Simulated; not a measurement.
The elements of this relaxed trial crystal are hidden behind letters.

```
lattice vectors (Å)
  -1.6942    1.6942   11.4592
   1.6942   -1.6942   11.4592
   1.6942    1.6942  -11.4592
fractional positions
X 0.0000 0.0000 0.0000
Z 0.6127 0.6127 0.0000
Z 0.3873 0.3873 0.0000
Z 0.2067 0.2067 0.0000
Z 0.7933 0.7933 0.0000
Q 0.5000 0.5000 0.0000
Q 0.1088 0.1088 0.0000
Q 0.8912 0.8912 0.0000
```

Method: DFT PBE, scalar-relativistic, plane waves, PAW. Plane waves to 420 eV, a 12×12×12 mesh through Γ for the 8-atom cell and 0.10 eV Gaussian smearing; no spin polarisation.

```
Space group                                 : I4/mmm (No. 139)
Conventional cell                           : a = 3.388 Å, c = 22.918 Å
Volume per atom                             : 16.45 Å³
Density                                     : 6.96 g/cm³
Energy over the elements                    : −1.82 eV/atom
Gap on the 12×12×12 mesh of the 8-atom cell : 0 eV (a metal)
```

Energies are uncorrected and count from the elements' standard states at the same level.

Task: X is a lanthanide, Z is a d-block element of period 5 and Q is a p-block element of period 2. Which elements are they?

Result: X = La, Z = Zr, Q = O, so the formula is LaZr4O3. Density times volume gives a mean mass of 6.96 × 16.45/1.6605 = 69.0 u per atom, and this set has 69.0 u. La is surrounded by 6 O at 2.40–2.49 Å, 4 La at 3.39 Å and 8 Zr at 3.52 Å; around Zr on its first site lie 4 O at 2.40 Å, 1 O at 2.58 Å, 8 Zr at 3.22–3.39 Å and 4 La at 3.52 Å; O on a site of symmetry 4/mmm has 4 La at 2.40 Å and 2 Zr at 2.58 Å; 2 more sites not described. Other sets within the hints have nearly the same mass, so mass alone doesn't settle it; this one was computed.

An odd number of electrons in the primitive cell allows no gap without spin; a larger cell or a magnetic state could open one. Symmetry constrained the relaxation, so the result can be a saddle point. Another cell of the same search, in P-3m1, lies 121 meV/atom lower, so this cell isn't the stable form at this level.

Wall time of the runs with 8 atoms in the input, where recorded: PBE single point, 54 s; PBE cell relaxation (3 runs), 82 s to 3.3 min each. They ran on one thread of Intel Xeon 6975P-C (Granite Rapids). Launch command: `dft run input.yaml --threads 1 --pin off --max-ram 2560MiB --backend cpu --events-out ev --progress --plain --runs-dir out`. Each time covers all that its run computed. The hosts were shared with other jobs. The program was a development build.
